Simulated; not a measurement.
# NaCuTe: the cost of one run

Program: an electronic-structure code. Level of theory: DFT PBE, scalar-relativistic, plane waves, PAW. These are calculated values, not measurements.

1 further run of the same task is left out (set aside as unsound or not needed).

## 1. The starting structure

The structure is tetragonal, space group P4/nmm (No. 129). The conventional cell has a = 4.380 Å, b = 4.380 Å, c = 7.110 Å, α = 90.00°, β = 90.00°, γ = 90.00°. Na (site symmetry 4mm) has 5 Te at 3.15 to 3.20 Å and 4 Cu at 3.23 Å as nearest neighbours. Cu (site symmetry -4m2) has 4 Te at 2.70 Å and 4 Cu at 3.10 Å as nearest neighbours. Te (site symmetry 4mm) is surrounded by 4 Cu at 2.70 Å and 5 Na at 3.15 to 3.20 Å.

Coordinates:

```
Na Cu Te
1.0
     4.38000    0.00000    0.00000
     0.00000    4.38000    0.00000
     0.00000    0.00000    7.11000
Na Cu Te
2 2 2
Direct
  0.50000 0.00000 0.16600
  0.00000 0.50000 0.83400
  0.00000 0.00000 0.50000
  0.50000 0.50000 0.50000
  0.50000 0.00000 0.72300
  0.00000 0.50000 0.27700
```

The structure comes from the Crystallography Open Database.

## 2. Reference: the cell as listed

Contents of input.yaml:

```yaml
crystal:
  lattice:
    - [4.38, 0.0, 0.0]
    - [0.0, 4.38, 0.0]
    - [0.0, 0.0, 7.11]
  atoms:
    - { symbol: Na, position: [0.5, 0.0, 0.166] }
    - { symbol: Na, position: [0.0, 0.5, 0.834] }
    - { symbol: Cu, position: [0.0, 0.0, 0.5] }
    - { symbol: Cu, position: [0.5, 0.5, 0.5] }
    - { symbol: Te, position: [0.5, 0.0, 0.723] }
    - { symbol: Te, position: [0.0, 0.5, 0.277] }
basis:
  ecutwfc: 420
kpoints:
  mp_grid: { grid: [6, 6, 4] }
hamiltonian:
  xc: pbe
scf:
  occupations: { method: gaussian, width: 0.02 }
output:
  forces: true
  stress: true
  eigenvalues: true
  populations: true
```

What time and memory should one allow on 1 thread of an x86-64 CPU, shared host?

About 12 s, with a peak of 0.61 GiB.
